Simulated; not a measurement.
# Equation of state of copper, simple cubic

The calculation used an electronic-structure code, DFT, LDA (PW92), plane waves (420 eV) with PAW, scalar-relativistic. (PAW data from PBE, frozen cores regenerated.)

The cell is scaled uniformly from the relaxed one, with fractional coordinates and shape fixed. Energies are extrapolated to zero smearing, pressures are those at the given smearing. Magnetic state: spin not included.

| V (Å³/atom) | E − E₀ (meV/atom) | P (GPa) |
| --- | --- | --- |
| 11.086 | 101.9 | 24.60 |
| 11.590 | 41.3 | 14.38 |
| 12.094 | 9.4 | 6.33 |
| 12.598 | 0.0 | -0.02 |
| 13.102 | 8.4 | -5.02 |
| 13.606 | 30.8 | -8.95 |
| 14.110 | 64.2 | -12.02 |

Q: Fit a third-order Birch-Murnaghan equation.

A: V₀ = 12.59 Å³/atom, B₀ = 141 GPa, B₀′ = 5.0.

Timing: 7 timed runs behind this took 0.8 to 1.5 s of wall time each (median 1 s), on 2 threads of Arm Neoverse V1. The hosts were shared with other jobs. The program was a development build.
